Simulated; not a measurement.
The calculation used DFT PBE, scalar-relativistic, plane waves, PAW. Several structures of ZrSi₄Ru were relaxed, and the powder pattern of one of them was computed from 10° to 70° in 2θ (λ = 1.5406 Å; lines under 1 % are left out).

Cu Kα1 powder pattern (kinematic, no thermal factors).
| 2θ (°) | relative intensity |
| --- | --- |
| 14.65 | 64 |
| 29.55 | 14 |
| 34.74 | 24 |
| 35.55 | 6 |
| 37.89 | 100 |
| 41.53 | 13 |
| 44.98 | 15 |
| 46.24 | 55 |
| 51.79 | 2 |
| 58.06 | 13 |
| 61.34 | 2 |
| 62.27 | 21 |
| 64.36 | 8 |

Question: Which structure gives it?
A.

```
Zr Si Ru
1.0
     2.97936    0.00000    0.00000
    -1.48968    2.58020    0.00000
     0.00000    0.00000   12.08182
Zr Si Ru
1 4 1
Direct
  0.00000 0.00000 0.50000
  0.66667 0.33333 0.14707
  0.33333 0.66667 0.31204
  0.33333 0.66667 0.68796
  0.66667 0.33333 0.85293
  0.00000 0.00000 0.00000
```

B.

```
Zr Si Ru
1.0
     0.00000    3.51447    3.51447
     3.51447    0.00000    3.51447
     3.51447    3.51447    0.00000
Zr Si Ru
1 4 1
Direct
  0.75000 0.75000 0.75000
  0.37442 0.37442 0.37442
  0.87675 0.37442 0.37442
  0.37442 0.37442 0.87675
  0.37442 0.87675 0.37442
  0.00000 0.00000 0.00000
```

C.

```
Zr Si Ru
1.0
     4.16611    0.00000    0.00000
    -2.08306    3.60796    0.00000
     0.00000    0.00000    5.95119
Zr Si Ru
1 4 1
Direct
  0.00000 0.00000 0.00000
  0.33333 0.66667 0.29093
  0.33333 0.66667 0.70906
  0.66667 0.33333 0.70906
  0.66667 0.33333 0.29093
  0.00000 0.00000 0.50000
```

Answer: A. Its strongest line, at 2θ = 37.89°, has d = λ/(2 sin θ) = 2.373 Å and is the (1 0 2) reflection of the conventional P-6m2 cell with a = 2.979 Å, c = 12.082 Å. The others have their strongest lines at 42.6° (B); 39.2° (C).

The cells needn't be stable.
